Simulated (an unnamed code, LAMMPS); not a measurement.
# Charge trapping in Al2O3 with crystalline order left by the classical run (155 atoms), part 2 of 4

Does an extra electron or hole in Al2O3 with crystalline order left by the classical run (155 atoms) stay spread out, or do the atoms trap it?

unnamed code; Kohn-Sham DFT, PBE, PAW (set soft_1), plane waves.

The cell: 62 Al and 93 O. The quench rate of 20 K/ps is many orders above laboratory rates. The network of bonds at the start is that of the classical potential that made the cell. The Brillouin zone is sampled at Γ only, in a cell whose shortest periodic width is 11 Å.

So far. Step 2 (Single point at the start): The r.m.s. force at the start is 0.41 eV/Å. Step 3 (Relaxation): The relaxation converged after 5 steps, 2.87 eV below its start, with a largest force component of 0.026 eV/Å.

### 4. Single point at the relaxed geometry

The electronic structure is read at the final geometry, in a run of its own.

Contents of input.yaml:

```yaml
crystal:
  lattice:
    - [11.3402, 0.0, 0.0]
    - [0.0, 11.3402, 0.0]
    - [0.0, 0.0, 11.3402]
  atoms:
    - { symbol: Al, position: [0.14901, 0.92211, 0.63611] }
    - { symbol: Al, position: [0.11751, 0.45106, 0.62517] }
    - { symbol: Al, position: [0.52678, 0.09332, 0.45748] }
    - { symbol: Al, position: [0.04038, 0.9674, 0.18772] }
    - { symbol: Al, position: [0.01258, 0.68716, 0.72419] }
    - { symbol: Al, position: [0.50397, 0.7433, 0.21598] }
    [... 143 atom lines left out ...]
    - { symbol: O, position: [0.11042, 0.80446, 0.74889] }
    - { symbol: O, position: [0.89698, 0.90212, 0.81024] }
    - { symbol: O, position: [0.24621, 0.91845, 0.92472] }
    - { symbol: O, position: [0.03353, 0.25227, 0.97437] }
    - { symbol: O, position: [0.99964, 0.95801, 0.57448] }
    - { symbol: O, position: [0.85857, 0.10205, 0.39911] }
kpoints:
  mp_grid: { grid: [1, 1, 1] }
hamiltonian:
  xc: pbe
  pseudopotentials: { kind: paw, paw: { folder: soft_1 } }
scf:
  occupations: { method: gaussian, width: 0.05 }
output:
  forces: true
  stress: true
  populations: true
  dos:
    method: { smearing: { sigma: 0.15 } }
    de: 0.1
    projected: { site_lists: { Al: [Al], O: [O] } }
  eigenvalues: true
  write_density: true
  write_potential: true
  volumetric_format: npy
```

Command:

```bash
$ dft run input.yaml --threads 4 --pin off --max-ram 8192MiB --backend cpu --events-out ev --progress --plain --runs-dir out
```

Numbers of over 12 decimals in the logs are rounded to 6 here.

Log:

```text
[...]
Crystal: 155 atoms, lattice volume = 1458.351 Å³
Basis set: ecut = 420 eV, 28425 PW (Γ), exchange–correlation on 160×160×160 points (8 copies of the dense FFT grid, shifted against one another)
Bands: 527, of which v1, the nominal top of the filled ones, is band 372 counted from 1 (371 counted from 0)
Symmetry: 1 space group operations
[...]
k-points: 1
[...]
SCF iter   1: F=—  HF=-86376.310964 eV  |F-HF|=—  |Δ(HF+E_count)|=         —  Δρ=1.31e-1  dr2=2.45e2  ethr=3.10e-3  ⟨swp⟩=6.0  Hψ=2237  notcnv=0  defer=58
[...]
SCF iter  10: F=-86309.871414 eV  HF=-86309.871414 eV  |F-HF|=6.07e-9  |Δ(HF+E_count)|=  8.73e-10  Δρ=9.24e-7  dr2=1.12e-8  ethr=1.34e-11  ⟨swp⟩=7.0  Hψ=2659  notcnv=0
SCF 1 converged in 10 iterations: F = -86309.871414 eV  dr2 = 1.12e-8
[...]
SCF converged after 10 iterations
Free energy (F): -86309.871414 eV
[...]
Internal energy: -86309.871414 eV  (E = F + TS)
E sigma→0 (E₀):  -86309.871414 eV
Fermi energy:    9.272902 eV
[...]
--- Forces (eV/Å), atoms counted from 1 ---
  atom   1  Al     0.00242180     0.00067228    -0.00676344
  atom   2  Al     0.01733570     0.00581530    -0.00126427
  atom   3  Al    -0.00027775    -0.00260048    -0.00389293
  atom   4  Al     0.01594053    -0.01753603    -0.00146360
  atom   5  Al     0.00119125     0.00420604    -0.00184867
  atom   6  Al    -0.00390179     0.01258714    -0.00067297
  atom   7  Al     0.00279847    -0.00497984    -0.00268907
  atom   8  Al    -0.00858286    -0.01154315     0.00622184
  atom   9  Al    -0.01165837    -0.00217882     0.00931416
  atom  10  Al    -0.00265480     0.00155276    -0.00391204
  atom  11  Al     0.00222427    -0.00299307    -0.01126536
  atom  12  Al    -0.01205966    -0.01385435    -0.00322829
  atom  13  Al     0.00019811     0.00252125    -0.00719470
  atom  14  Al    -0.00109745     0.00628910    -0.00361898
[...]
atom 154  O     -0.00672253     0.00376032     0.00962549
  atom 155  O     -0.00054252    -0.00065686     0.00478743
  max |Σ_I F_I| component: 2.62e-5 eV/Å
--- Stress (GPa, compression-positive) ---
        5.450336       2.444587       0.842966
        2.444593      -2.259482       4.947911
        0.842966       4.947907       1.767456
  P = ⅓ Tr σ = 1.6528 GPa (16.528 kbar)
--- Band table (eV) ---
[...]
--- Löwdin populations: 155 sites ---
  site symbol       q [e]
     0     Al      1.7112
     1     Al      1.7200
     2     Al      1.7481
[...]
154      O      6.7896
  spilling = 0.007935 (of n_electrons = 744.000000)
```

The job ended after 43 s (4 threads of Arm Neoverse V2, shared host; peak memory 2.2 GiB).

The run gave:

| Item | Value |
| --- | --- |
| free energy | -86309.8714 eV |
| free energy per atom | -556.8379 eV/atom |
| SCF cycles | 10 |
| pressure | 1.653 GPa |
| r.m.s. force component | 0.00633 eV/Å |
| longest force | 0.02863 eV/Å |
| Fermi energy | 9.273 eV |
| gap (highest filled to lowest empty level) | 3.919 eV |
| spilling of the projection | 0.007935 |

Löwdin charges by element and coordination (they lack the spilled electrons, 0.038 e an atom on average):

```csv
element,coordination,atoms,mean charge (e),spread,least,most
Al,all,62,1.30,0.0325,1.25,1.37
Al,4,10,1.35,0.0098,1.34,1.37
Al,5,18,1.31,0.0191,1.28,1.34
Al,6,34,1.28,0.021,1.25,1.34
O,all,93,-0.804,0.0187,-0.840,-0.761
O,3,42,-0.819,0.0101,-0.840,-0.802
O,4,47,-0.791,0.0136,-0.823,-0.761
O,5,4,-0.785,0.0056,-0.793,-0.779
```

Density of states as counts of states in windows of 1 eV (from the Fermi level), total and the larger projections:

```csv
from (eV),to (eV),total,O p,Al p,Al s
-14,-10,0.0,0.0,0.0,0.0
-10,-9,9.4,6.9,0.6,1.7
-9,-8,55.4,40.9,5.0,7.9
-8,-7,68.4,51.8,9.1,5.0
-7,-6,75.8,60.2,9.8,3.0
-6,-5,87.8,75.0,8.6,1.8
-5,-4,112.2,102.8,6.1,0.8
-4,-3,99.0,94.3,2.4,0.4
-3,-2,47.9,46.4,0.6,0.1
-2,-1,2.1,2.0,0.0,0.0
-1,1,0.0,0.0,0.0,0.0
1,2,1.0,0.0,0.0,0.6
2,3,1.0,0.0,0.0,0.6
3,4,7.0,1.2,2.2,1.7
4,5,21.0,3.1,7.9,4.7
```

Between -23 and -14 eV lie 186 more states.

The levels nearest the highest filled one (over half full), pooled over k-points and spins:

```csv
level less the highest filled one (eV),occupation
-0.392,2
-0.329,2
-0.319,2
-0.270,2
-0.180,2
0,2
3.92,0
5.56,0
5.65,0
5.79,0
5.92,0
6.03,0
```

Valence density in the ab plane at fractional z = 0.121, with atoms of Al and O within 0.2 Å of it. It is the smooth field of the valence electrons, not physical close to the nuclei.

Ten steps, logarithmic in the rise over the least value, from '_' (0.0 e/Å³) to '@' (7.3 e/Å³), each cell a mean:
```
......::::........--**##%%**==::::::::::::....::......::------::
::::::--====--::..::--====--::..::==++++--::::....::--==####**==
--::==**%%##**==::..::::::......--**%%%%**==::....::--**%%@@%%++
::::==##@@@@##==::::--====--..::==**%%%%**==::....::--++####**==
....--**####++--::--**####**--::--==****==--::..::::::::--==--::
__..::--====--::::==##@@@@##==::::----::::............__......__
........::::......--**%%%%**==----====--..____....______........
::....::::--::......--====--::::==++++==::____________..--====--
--::::--++**++--..__..::::::::::--++++==::__________..::++####++
--::--++%%@@%%++::..::--====--::::----::..__________..--++####**
--::--++%%@@%%**--::==**%%%%++--::....................::--======
::::::==++**++==::--++%%@@@@##==::..::::::::::::::........::::::
::..::::------::..::==**%%##++--::::------::::--::..........::::
::::::--------::__..::--==--::::::--======--::::..__..::--------
::::--==****++--::....::::......::--====--::::..____..--==++++==
::::--++####**==::::--====--::....::::::::..........::--==++++==
::::--++****==--..::++##%%##++--........____....::::::::::----::
......------::....--**@@@@%%**--::............::::::......::::::
..__..::::::......--++####**==::::--====--::::::::::::::--====--
--::--====----..__..--====--::..::==**##++==::......--==**##**++
----==**##**++--..__..::::......--++####**==::____..--++##%%##++
::--++%%@@%%**--::::--==----....::==++++==--::......::--++**++==
..::++##%%##++--::--++####**==::..::::::::::::::::......::::::::
..::--====--::....--**@@@@%%++--............::::::....__........
```
Columns run along a (11.3 Å), rows up along b (11.3 Å). Atoms in or near the plane, at fractional coordinates: Al at (0.75, 0.14), Al at (0.78, 0.41), Al at (0.05, 0.23), Al at (0.28, 0.14), O at (0.37, 0.01), O at (0.38, 0.27), O at (0.14, 0.85), O at (0.39, 0.51), O at (0.13, 0.09), O at (0.37, 0.76), O at (0.17, 0.57).

Electrostatic potential energy in the ab plane at fractional z = 0.121, with atoms of Al and O within 0.2 Å of it. With pseudopotentials it is smooth inside the atoms' cores, unlike the true potential.

Values in eV, 13 rows by 16 columns, each cell a mean:
```
 -6  -1   9   7  -1  -7  -6   6  -1   1   8   5   4   9   1   3
  8  -2 -20  -3  -7  -4   8  11   2 -22  -2  -4  -2  -2 -24  -6
 12   3 -14   4   4 -11 -11   8   6  -3   6  -1  -2   6   9  12
 10  -2  -7   4  11  -9 -13   6   5   9  12  11  11  11  12  12
 10   4  -6   5  12  10   7   8   7   7  13  13  13  12   0  -2
  4   4 -25 -12  10   5  -9   6   6   7  11  13  13  12   4   0
 -7  -3   3  -3  -2  -8 -23  -2  -7  -4   8   7   1   4   9   3
  2   5   2  -4  -2   2  10   8   0   2   8  -3   7  -3   7   7
  5   3 -16   3   6   5   1   8   6   9  11   3  -2   2   8   8
  1  -1   4   9   7 -14 -26   4   6  10  11   8   6  10  11   2
 -1  -2   4  -2   1  -4   5  11   9  -6   3  -2   0   2  -6  -3
  9  -9 -24  -4   2  -3   7   8   2  -4   3  -2   1   2  -7   2
  2   0  -2   8   5 -14 -19   0  -5  -6   6   7   7  11  12   9
```
Columns run along a (11.3 Å; values clipped at the 3rd and 97th percentile), rows up along b (11.3 Å). Atoms in or near the plane, at fractional coordinates: Al at (0.75, 0.14), Al at (0.78, 0.41), Al at (0.05, 0.23), Al at (0.28, 0.14), O at (0.37, 0.01), O at (0.38, 0.27), O at (0.14, 0.85), O at (0.39, 0.51), O at (0.13, 0.09), O at (0.37, 0.76), O at (0.17, 0.57).

Filled and empty levels are parted by 3.92 eV (at Γ alone); a semilocal functional tends to put such gaps too low. In a disordered cell it changes from sample to sample, and tail or defect levels can set it. Mean Löwdin charges: Al +1.30, O -0.80 e (they miss 0.79 % of the electrons, so they add up to more than the cell's charge). The largest share in the top eV of filled states is O p (98 % of the projected weight), and in the lowest eV of empty states Al s (59 % of the projected weight).

### 5. An extra electron, atoms held

The electron count changes by one with the atoms held: a vertical process, on a uniform background, with spin and a narrow Fermi–Dirac smearing. Its energy against the neutral cell hangs on the program's zero of potential.

Contents of input.yaml:

```yaml
crystal:
  lattice:
    - [11.3402, 0.0, 0.0]
    - [0.0, 11.3402, 0.0]
    - [0.0, 0.0, 11.3402]
  atoms:
    [... the 155 atom lines of step 4 ...]
total_charge: -1
kpoints:
  mp_grid: { grid: [1, 1, 1] }
hamiltonian:
  xc: pbe
  pseudopotentials: { kind: paw, paw: { folder: soft_1 } }
scf:
  occupations: { method: fermi_dirac, width: 0.01 }
  lower_state_search: "off"
output:
  forces: true
  stress: true
  populations: true
  dos:
    method: { smearing: { sigma: 0.08 } }
    de: 0.1
    projected: { site_lists: { Al: [Al], O: [O] } }
  eigenvalues: true
  write_density: true
  write_potential: true
  volumetric_format: npy
magnetization:
  spin_polarized: true
  initial_magnetization: 1
```

Log:

```text
[...]
Crystal: 155 atoms, lattice volume = 1458.351 Å³
Basis set: ecut = 420 eV, 28425 PW (Γ), exchange–correlation on 160×160×160 points (8 copies of the dense FFT grid, shifted against one another)
Bands: 528, of which v1, the nominal top of the filled ones, is band 373 counted from 1 (372 counted from 0)
Symmetry: 1 space group operations
[...]
k-points: 1
[...]
Starting moments: Σ|m| = 1 μB on 155 of 155 sites
[...]
SCF iter   1: F=—  HF=-86361.621531 eV  |F-HF|=—  |Δ(HF+E_count)|=         —  Δρ=6.40e-2 (↑6.36e-2 ↓6.40e-2)  dr2=2.34e2  dr2_m=1.62e-3  M=1.000 μB ∫|m|=1.002 μB  β_m=1.00  ethr=3.10e-3  ⟨swp⟩=6.0  Hψ=4484  notcnv=0  defer=120
[...]
spin=Collinear: Resta preconditioning applied to the charge; magnetization (m = ρ↑ − ρ↓) channel mixes plain (no charge-response kernel on spin).
SCF iter   2: F=—  HF=-86312.054573 eV  |F-HF|=—  |Δ(HF+E_count)|=         —  Δρ=2.95e-2 (↑2.94e-2 ↓2.95e-2)  dr2=5.56e1  dr2_m=5.97e-4  M=0.571 μB ∫|m|=0.608 μB  β_m=0.30  ethr=3.10e-3  ⟨swp⟩=2.0  Hψ=1958  notcnv=0  defer=298
[...]
SCF iter   7: F=—  HF=-86298.657223 eV  |F-HF|=—  |Δ(HF+E_count)|=   2.38e-2  Δρ=2.18e-4 (↑1.98e-4 ↓2.18e-4)  dr2=1.83e-3  dr2_m=4.03e-5  M=0.497 μB ∫|m|=0.523 μB  β_m=0.30  ethr=2.92e-6  ⟨swp⟩=3.0  Hψ=1332  notcnv=0  defer=300
[...]
spin-set hold released at iteration 7 (site moments contracting): the magnetisation degrees of freedom join the quasi-Newton model from the next iteration; the mixer history was flushed
SCF iter   8: F=—  HF=-86298.657770 eV  |F-HF|=—  |Δ(HF+E_count)|=   5.47e-4  Δρ=1.55e-4 (↑1.37e-4 ↓1.55e-4)  dr2=9.78e-4  dr2_m=2.36e-5  M=0.491 μB ∫|m|=0.516 μB  β_m=0.65  ethr=2.46e-7  ⟨swp⟩=1.5  Hψ=757  notcnv=0  defer=300
SCF iter   9: F=—  HF=-86298.658796 eV  |F-HF|=—  |Δ(HF+E_count)|=   1.03e-3  Δρ=4.07e-5 (↑4.04e-5 ↓4.07e-5)  dr2=9.07e-5  dr2_m=2.21e-6  M=0.469 μB ∫|m|=0.491 μB  β_m=0.69  ethr=1.31e-7  ⟨swp⟩=2.0  Hψ=1317  notcnv=0  defer=300
[...]
SCF iter  16: F=-86298.656274 eV  HF=-86298.656274 eV  |F-HF|=2.17e-8  |Δ(HF+E_count)|=   9.60e-7  Δρ=1.29e-6 (↑1.29e-6 ↓9.25e-7)  dr2=3.94e-8  dr2_m=3.90e-9  M=0.348 μB ∫|m|=0.364 μB  β_m=0.85  ethr=7.89e-12  ⟨swp⟩=6.0  Hψ=6622  notcnv=0
SCF iter  17: F=-86298.656274 eV  HF=-86298.656274 eV  |F-HF|=1.57e-9  |Δ(HF+E_count)|=   7.26e-8  Δρ=4.53e-7 (↑3.41e-7 ↓4.53e-7)  dr2=5.34e-9  dr2_m=7.27e-10  M=0.342 μB ∫|m|=0.358 μB  ethr=5.29e-12  ⟨swp⟩=4.5  Hψ=5362  notcnv=0
SCF 1 converged in 17 iterations: F = -86298.656274 eV  dr2 = 5.34e-9
[...]
SCF converged after 17 iterations
Magnetization: 0.3423 μB (372.6711 up, 372.3289 down)
Absolute magnetization: 0.3581 μB (∫|ρ↑−ρ↓|, with the PAW one-centre terms)
[...]
Per-site moments (μB) at R_I (Å): [(0.000491622, 0.739126), (0.000584156, 0.749253), (0.000444091, 0.761396), (0.000630472, 0.734737), (0.000700675, 0.723811), [...]
Free energy (F): -86298.656274 eV
[...]
Internal energy: -86298.643607 eV  (E = F + TS)
E sigma→0 (E₀):  -86298.649940 eV
Entropy (-TS):   -0.012667 eV (-0.082 meV/atom)
Fermi energy:    11.225270 eV
[...]
Σ components = -86298.656274   (vs F -86298.656274, Δ=0.00e0)
--- Forces (eV/Å), atoms counted from 1 ---
  atom   1  Al     0.01627546     0.03418187     0.03176155
  atom   2  Al     0.03737811     0.01008261     0.02656655
  atom   3  Al     0.01705389    -0.01222344    -0.03683494
  atom   4  Al    -0.00209572    -0.03655338    -0.03068606
[...]
atom 155  O      0.04676450     0.05362534     0.01392289
  max |Σ_I F_I| component: 2.45e-5 eV/Å
--- Stress (GPa, compression-positive) ---
        5.882508       2.423728       0.847758
        2.423735      -1.718275       4.866349
        0.847758       4.866344       2.267895
  P = ⅓ Tr σ = 2.1440 GPa (21.440 kbar)
--- Band table (eV) ---
[...]
--- Löwdin populations: 155 sites ---
  site symbol       q [e]    m [muB]
     0     Al      1.7211     0.0029
     1     Al      1.7300     0.0031
     2     Al      1.7566     0.0024
[...]
154      O      6.7922     0.0010
  spilling = 0.007964 (of n_electrons = 745.000000)
```

The job ended after 2.2 min (4 threads; peak memory 3.8 GiB).

An extra electron, atoms held: the energy stands 11.2 eV above that of the reference, with a moment of 0.34 μB. An odd electron should give 1 μB; this run ended with the carrier shared between both spins.

The levels nearest the highest filled one (over half full), pooled over k-points and spins:

```csv
level less the highest filled one (eV),occupation
-4.10,1
-3.93,1
-3.93,1
0,0.671
0.0143,0.329
1.66,0
1.69,0
1.74,0
```

### 6. An extra electron, atoms relaxed

The atoms now respond to the charge; the energy gained comes from screening by the atoms, from trapping if the charge localises, and from any strain left in the reference.

input.yaml, the sections that differ from step 5:

```yaml
output:
  forces: true
relax:
  f_tol: 0.05
  max_steps: 90
# crystal, total_charge, kpoints, hamiltonian, scf, magnetization: as in step 5
```

Log:

```text
[...]
Crystal: 155 atoms, lattice volume = 1458.351 Å³
Basis set: ecut = 420 eV, 28425 PW (Γ), exchange–correlation on 160×160×160 points (8 copies of the dense FFT grid, shifted against one another)
Bands: 528, of which v1, the nominal top of the filled ones, is band 373 counted from 1 (372 counted from 0)
Symmetry: 1 space group operations
[...]
k-points: 1
[...]
Starting moments: Σ|m| = 1 μB on 155 of 155 sites
[...]
SCF iter   1: F=—  HF=-86361.621531 eV  |F-HF|=—  |Δ(HF+E_count)|=         —  Δρ=6.40e-2 (↑6.36e-2 ↓6.40e-2)  dr2=2.34e2  dr2_m=1.62e-3  M=1.000 μB ∫|m|=1.002 μB  β_m=1.00  ethr=3.10e-3  ⟨swp⟩=6.0  Hψ=4484  notcnv=0  defer=120
[...]
SCF iter   2: F=—  HF=-86312.054581 eV  |F-HF|=—  |Δ(HF+E_count)|=         —  Δρ=2.95e-2 (↑2.94e-2 ↓2.95e-2)  dr2=5.56e1  dr2_m=5.97e-4  M=0.571 μB ∫|m|=0.608 μB  β_m=0.30  ethr=3.10e-3  ⟨swp⟩=2.0  Hψ=1958  notcnv=0  defer=298
[...]
SCF iter   7: F=—  HF=-86298.654655 eV  |F-HF|=—  |Δ(HF+E_count)|=   2.39e-2  Δρ=2.15e-4 (↑2.01e-4 ↓2.15e-4)  dr2=1.88e-3  dr2_m=3.87e-5  M=0.497 μB ∫|m|=0.524 μB  β_m=0.30  ethr=2.93e-6  ⟨swp⟩=3.0  Hψ=1334  notcnv=0  defer=300
[...]
SCF iter   9: F=—  HF=-86298.656131 eV  |F-HF|=—  |Δ(HF+E_count)|=   9.71e-4  Δρ=4.17e-5 (↑4.13e-5 ↓4.17e-5)  dr2=9.66e-5  dr2_m=2.36e-6  M=0.470 μB ∫|m|=0.493 μB  β_m=0.69  ethr=1.31e-7  ⟨swp⟩=2.0  Hψ=1317  notcnv=0  defer=300
[...]
SCF iter  12: F=-86298.656263 eV  HF=-86298.656261 eV  |F-HF|=1.38e-6  |Δ(HF+E_count)|=   2.59e-6  Δρ=6.27e-6 (↑6.27e-6 ↓5.91e-6)  dr2=9.26e-8  dr2_m=4.68e-7  M=0.434 μB ∫|m|=0.455 μB  β_m=0.87  ethr=2.50e-10  ⟨swp⟩=1.0  Hψ=2547  notcnv=0
SCF iter  13: F=-86298.656266 eV  HF=-86298.656265 eV  |F-HF|=8.48e-7  |Δ(HF+E_count)|=   3.75e-6  Δρ=5.45e-6 (↑5.45e-6 ↓4.87e-6)  dr2=9.88e-8  dr2_m=3.26e-7  M=0.421 μB ∫|m|=0.441 μB  ethr=1.24e-11  ⟨swp⟩=1.0  Hψ=3126  notcnv=0
SCF 1 converged in 13 iterations: F = -86298.656266 eV  dr2 = 9.88e-8
[...]
relax step   1: F+E_penalty+E_count = -86298.65626606 eV  Δ(F+E_penalty+E_count) = +0.000e0 eV  max|allowed force component| = 1.279e-1 eV/Å  Δτ_max = 0.0000 Å  (13 SCF iters, dr2 threshold 6.25e-5 eV, accepted)
[...]
relax step   2: F+E_penalty+E_count = -86298.66295957 eV  Δ(F+E_penalty+E_count) = -6.694e-3 eV  max|allowed force component| = 7.100e-2 eV/Å  Δτ_max = 0.0060 Å  (11 SCF iters, accepted)
[...]
relax step   3: F+E_penalty+E_count = -86298.66588074 eV  Δ(F+E_penalty+E_count) = -2.921e-3 eV  max|allowed force component| = 1.876e-2 eV/Å  Δτ_max = 0.0067 Å  (11 SCF iters, accepted)
SCF converged after 11 iterations
Magnetization: 0.5376 μB (372.7688 up, 372.2312 down)
Absolute magnetization: 0.5635 μB (∫|ρ↑−ρ↓|, with the PAW one-centre terms)
[...]
Per-site moments (μB) at R_I (Å): [(0.000746899, 0.738908), (0.000882534, 0.749678), (0.000684394, 0.760736), (0.00097241, 0.735071), (0.00107969, 0.723978), [...]
Free energy (F): -86298.665881 eV
[...]
Internal energy: -86298.655066 eV  (E = F + TS)
E sigma→0 (E₀):  -86298.660474 eV
Entropy (-TS):   -0.010814 eV (-0.070 meV/atom)
Fermi energy:    11.208029 eV
[...]
Σ components = -86298.665881   (vs F -86298.665881, Δ=0.00e0)
--- Forces (eV/Å), atoms counted from 1 ---
  atom   1  Al     0.00355282     0.00272113    -0.00473762
  atom   2  Al     0.00180812     0.00172324    -0.00385881
  atom   3  Al     0.00716987    -0.00171934     0.01392163
  atom   4  Al     0.01075818    -0.00849452     0.01041328
[...]
atom 155  O     -0.00585540    -0.00333240    -0.00504238
  max |Σ_I F_I| component: 2.52e-5 eV/Å
--- Relaxed structure (3 steps of the walk, 3 accepted, 0 SCFs on fresh bases) ---
  F+E_penalty+E_count = -86298.66588074 eV   max|allowed force component| = 1.876e-2 eV/Å
  atoms:
    - { symbol: Al, position: [0.148968, 0.922136, 0.635976] }
    - { symbol: Al, position: [0.117754, 0.451011, 0.625308] }
    - { symbol: Al, position: [0.526880, 0.093283, 0.457345] }
    - { symbol: Al, position: [0.040579, 0.967198, 0.187753] }
[...]
- { symbol: O, position: [0.858743, 0.101941, 0.398972] }
```

Elapsed: 2.4 min, on 4 threads; peak memory 3.7 GiB; 9.4 min of CPU time.

The relaxation converged after 3 steps, 0.00961 eV below its start, with a largest force component of 0.019 eV/Å.

An extra electron, atoms relaxed: the energy stands 11.2 eV above that of the reference, with a moment of 0.54 μB. An odd electron should give 1 μB; this run ended with the carrier shared between both spins.

(Continued in part 3 of 4.)

[Logs are printed without paths, hosts, clocks, repeated set-up lines and the standing remarks that a program may print on its own settings, such as how far it seeks lower states.]

[Hosts, paths, dates, database ids (printed as entryN), source tags and the programs' standing remarks are cut or masked in the printed files.]
